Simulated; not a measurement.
# From a trial cell to the properties of rocksalt-structured LaSb

**The experiment.** The Crystallography Open Database holds a cell as deposited of cubic LaSb (space group Fm-3m), temperature not stated (1990): a = 6.490 Å, 34.17 Å³/atom.

The computed numbers are results of HSE06, scalar-relativistic (no spin polarisation) in a plane-wave PAW code at 420 eV, 6×6×6 k-mesh, Gaussian smearing of 0.05 eV; PAW files: the program's generated set soft_2.

The start was a prototype's sites filled with these elements; the Crystallography Open Database holds the compound in this structure.

The start, 1 % over the database's volume:

```xyz
2
Lattice="0.0000 3.2558 3.2558 3.2558 0.0000 3.2558 3.2558 3.2558 0.0000" Properties=species:S:1:pos:R:3 pbc="T T T"
La    3.2558    3.2558    3.2558
Sb    0.0000    0.0000    0.0000
```

The steps in volume:

```
run  level  k-mesh        kind  V (Å³/atom)  P (GPa)  E − E(final) (meV/atom)  gap on the mesh (eV)
  1    PBE   6×6×6  fixed cell        34.51      1.0                        –                 metal
  2    PBE   6×6×6  fixed cell        34.75      0.6                        –                 metal
  3    PBE   6×6×6  fixed cell        35.16      0.0                        –                 metal
  4  HSE06   6×6×6  fixed cell        35.16     -0.5                      0.4                 metal
  5  HSE06   6×6×6  fixed cell        35.02     -0.2                      0.1                 metal
  6  HSE06   6×6×6  fixed cell        34.87      0.0                      0.0                 metal
```

The volume is at zero pressure for this level.

The final structure (symmetry read at 0.01 Å). The structure is cubic, space group Fm-3m (No. 225). Conventional cell: a = 6.534 Å, b = 6.534 Å, c = 6.534 Å, α = 90.00°, β = 90.00°, γ = 90.00°. La (site symmetry m-3m) has 6 Sb at 3.27 Å as nearest neighbours. Sb (site symmetry m-3m) has 6 La at 3.27 Å as nearest neighbours. (Shells end 15 % past the nearest neighbour.)

```tsv
atom	site	symmetry	x	y	z
La	4b	m-3m	0.5000	0.0000	0.0000
Sb	4a	m-3m	0.0000	0.0000	0.0000
```

- At the final geometry the gap, band path included, is zero (metallic).
- The equation of state gives B0 = 57 GPa and B0′ = 4.0.
- The runs in the table took roughly 14 core-minutes.

**Reading the result.**

Formal charges La³⁺, Sb³⁻ balance and leave closed shells on every ion, yet the run finds no gap: the anions' valence bands overlap the cations' empty bands by 0.3 eV on the mesh.

**Comparison.** The computed cell (6.534 Å, 34.87 Å³/atom) differs from the database's by +2.0 % in volume, about +0.7 % in length. The static lattice lacks zero-point motion and thermal expansion, roughly 0.6 to 1.6 % in volume at 300 K (room temperature assumed) by Grüneisen's rule, γ·3k_BT/(B0·V0) with γ of 1 to 2.5, so this level's own overestimate is larger than the figure, nearer 2.7 to 3.6 %.

These numbers lack spin–orbit coupling. Pressures of hybrids are less tightly converged. For a metal under a hybrid functional this mesh is coarse.
